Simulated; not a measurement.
# NaF: a single-point run

The task is a single-point run on NaF. The structure is shown as the input types it. The cell is built on a prototype (CsCl type) and needn't be the phase found in nature.

Method: density functional or hybrid calculation with the settings of its input, plane waves (as first typed).

7 further runs of the same task are left out: 1 for a known fault of the program, 6 that didn't finish.

## 1. The system as given

The structure is cubic, space group Pm-3m (No. 221). The conventional cell has a = 2.793 Å, b = 2.793 Å, c = 2.793 Å, α = 90.00°, β = 90.00°, γ = 90.00°. Na (site symmetry m-3m) is surrounded by 8 F at 2.42 Å. F (site symmetry m-3m) has 8 Na at 2.42 Å as nearest neighbours.

Coordinates:

```xyz
2
Lattice="2.7935 0.0000 0.0000 0.0000 2.7935 0.0000 0.0000 0.0000 2.7935" Properties=species:S:1:pos:R:3 pbc="T T T"
Na    0.0000    0.0000    0.0000
F     1.3967    1.3967    1.3967
```

## 2. The run

Input file input.yaml:

```yaml
crystal:
  lattice:
    - [2.7934852186, 0.0, 0.0]
    - [0.0, 2.7934852186, 0.0]
    - [0.0, 0.0, 2.7934852186]
  atoms:
    - { symbol: Na, position: [0.0, 0.0, 0.0] }
    - { symbol: F, position: [0.5, 0.5, 0.5] }
kpoints:
  mp_grid: { grid: [1, 1, 1] }
hamiltonian:
  xc: pbe
scf:
  occupations: { method: fixed }
  n_extra_bands: 4
output:
  forces: true
  stress: true
  eigenvalues: true
```

The run is started by

```bash
$ dft run input.yaml --threads 4 --pin off --max-ram 3686MiB --backend cpu --events-out ev --progress --plain --runs-dir out
```

What happens when this is run?

This run ends as converged. It gives a pressure of 50 GPa, which is large; a structure far from rest gives such values too, whatever the setting.

The suspect setting: kpoints.mp_grid.grid is [1, 1, 1]. One k-point can't sample the Brillouin zone of so small a cell.

The test: set kpoints.mp_grid.grid to [6, 6, 6].

Time and hardware: of two timed runs behind this (inputs of 2 atoms), the shorter took 1.1 s of wall time and the longer 2.4 s, on 4 threads (processor not recorded). Among them: PBE single point, 2.4 s. The program was a development build.
